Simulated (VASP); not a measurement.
A run of VASP 6.6.1:

INCAR

```
PREC = Accurate
ENCUT = 520
EDIFF = 1E-7
ISMEAR = 0
SIGMA = 0.1
LREAL = F
LASPH = T
NELM = 100
ALGO = Normal
ISIF = 2
LWAVE = F
LCHARG = T
LDIPOL = T
IDIPOL = 3
DIPOL = 0.5 0.5 0.276
GGA = PE
LELF = T
LVHAR = T
LVACPOTAV = T
NBANDS = 14
```

File KPOINTS:

```
regular mesh
0
Gamma
  18 18 1
```

Contents of POSCAR:

```
BP2
1.0
    2.9756425603     -0.0000000029      0.0000000000
   -1.4878212776      2.5769820512      0.0000000000
    0.0000000000      0.0000000000     29.0535305079
B P
1 2
Direct
    0.0000000000      0.0000000000      0.2757240856
    0.6666666667      0.3333333333      0.3162847576
    0.3333333333      0.6666666667      0.2351634136
```

Potentials or basis: VASP PAW PBE potentials, release 64 (B, P).

Command:

```bash
$ cat potpaw_PBE.64/B/POTCAR potpaw_PBE.64/P/POTCAR > POTCAR
$ mpirun -np 1 vasp_std > vasp.out
```

Hardware: 1 thread of Intel(R) Xeon(R) 6975P-C (Granite Rapids) (shared host).

Estimate the wall time of this run.

Wall time 110 s on 1 thread of Intel(R) Xeon(R) 6975P-C (Granite Rapids), with other jobs on the host, peak memory 0.4 GiB. Counts: scf iterations 24, k points 37.
